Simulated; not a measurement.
VO₂, relaxed from a CdI2-type start to space group C2/m (read at 0.02 Å): what the numbers say

The computed numbers are results of PBE+U (U_eff = 3.2 eV on V 3d), scalar-relativistic (collinear spin) in a plane-wave PAW code at 420 eV, 12×12×6 k-mesh, Gaussian smearing of 0.05 eV. The datasets are the program's generated set soft_2.

The start was a prototype's sites filled with these elements. The Crystallography Open Database lists the compound in space groups P21/c, Pnma, P42/mnm, so this is a trial structure.

The relaxed structure (symmetry read at 0.01 Å). It takes space group C2/m (No. 12, monoclinic). Conventional cell: a = 4.978 Å, b = 3.060 Å, c = 5.441 Å, α = 90.00°, β = 90.60°, γ = 90.00°. V (site symmetry 2/m) has 6 O at 1.87 to 2.00 Å as nearest neighbours. O (site symmetry m) is surrounded by 3 V at 1.87 to 2.00 Å. (Neighbours are counted to 15 % beyond the shortest distance.)

Task: What kind of gap is it?

Result: It is indirect: 1.13 eV, against 1.55 eV for the smallest direct gap. Within 0.6 eV of the edges the projected states are 55 % V 3d at the top of the valence band and 82 % V 3d at the bottom of the conduction band. The 3d shell leads at both edges but is strongly mixed, between the Mott–Hubbard and the charge-transfer pattern.

Task: What fixes the bond lengths?

Result: Shannon's ionic radii give a check on the bond lengths: V⁴⁺ with 6 neighbours 0.58 Å + O²⁻ 1.36 Å = 1.94 Å against a computed mean of 1.96 Å. Sums and bonds agree within 3 %, so ion sizes set the bond lengths.

Task: How ionic is it?

Result: Bader charges against formal ones: V +2.16 (+4), O −1.08 (−2). The cations give up 54 % of the formal charge; Bader charges stay under formal ones because the anions' density reaches into the cations' basins, the more so the higher the formal charge and the softer the anion.

All results together:

| Quantity | Value |
| --- | --- |
| Volume | 13.81 Å³/atom |
| Band gap | 1.13 eV |
| Smallest direct gap | 1.55 eV (over both spins) |
| Magnetic state | ferromagnetic |
| Site spin moments | V 0.83 μB |
| Spin moment of the cell | 1.00 μB |
| Bader charges | V 2.16; O -1.08 e |

Open d and f shells can converge to several self-consistent states; this is the one that the run reached. Site moments are of spin, integrated over atomic spheres. The structure is built of weakly bound layers, and this functional has no dispersion term, so their spacing and all that hangs on it (volume, the soft elastic constants, low modes, dielectric constants) are poorly given.

The run behind this (3 atoms in its input, 2 SCF iterations) took 57 s of wall time on 2 threads of Arm Neoverse V1, with a peak memory of 1.2 GiB. The command was `dft run input.yaml --threads 2 --pin off --max-ram 2662MiB --backend cpu --events-out ev --progress --plain --runs-dir out`. The host was shared, so the time is rough. The program was a development build.
